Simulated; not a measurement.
**An added Cu started as a split pair with a Br atom in cubic perovskite CsSnBr3, 41 atoms, charge 0**

All numbers come from an electronic-structure code (PAW, plane waves, no spin–orbit coupling) at the single k point (¼, ¼, ¼) without its symmetry partners. The atoms were relaxed with PBEsol in a fixed cell; other functionals are single points on those atoms unless said otherwise. The valence top and gap of the host come from its small cell on a dense mesh, with the band extrema sought between the mesh points, lined up by the mean potential, PBEsol gap 0.17 eV, r²SCAN gap 0.41 eV.

Cell: a = 11.500 Å, b = 11.500 Å, c = 11.500 Å, α = 90.00°, β = 90.00°, γ = 90.00°.

Nearest atoms after relaxation, from the placed atom (for vacancies from the middle of the vacant sites): Br at 2.33 Å, Br at 2.34 Å, Sn at 2.57 Å, Sn at 3.09 Å.

Chemical potentials μ are those of reference phases of the elements at zero temperature by the same functional (the usual solids, diamond for C, grey Sn, and the molecules H2, N2, O2, F2, Cl2, Br2 and S8).

| functional | E(defect) − E(host) − Σ nμ + q·E_VBM (eV) | monopole (eV) | alignment (eV) | formation energy at E_F = VBM (eV) | moment (μB) | wall time, shared host |
| --- | --- | --- | --- | --- | --- | --- |
| PBEsol | 2.22 | 0.00 | 0.00 | 2.22 | 1.0 | 74 s on NVIDIA GB300 (relaxation) |
| r²SCAN | 2.27 | 0.00 | 0.00 | 2.27 | 1.0 | 14 s on NVIDIA GB300 |

r²SCAN one-electron levels near the gap (the ten most localised at most), from the host's valence top:

```tsv
level (eV)	spin	filling	atoms sharing it	element of the atom with most weight
-0.25	up	1.00	5.6	Sn
0.49	down	0.00	6.2	Sn
```

All elements are taken at their own reference at once; growth conditions shift these energies, within the limits that competing phases set.

The ideal cubic host may itself distort, and that gain is in these energies.

One k point and a cell of this size can leave errors of several tenths of an eV in such numbers.
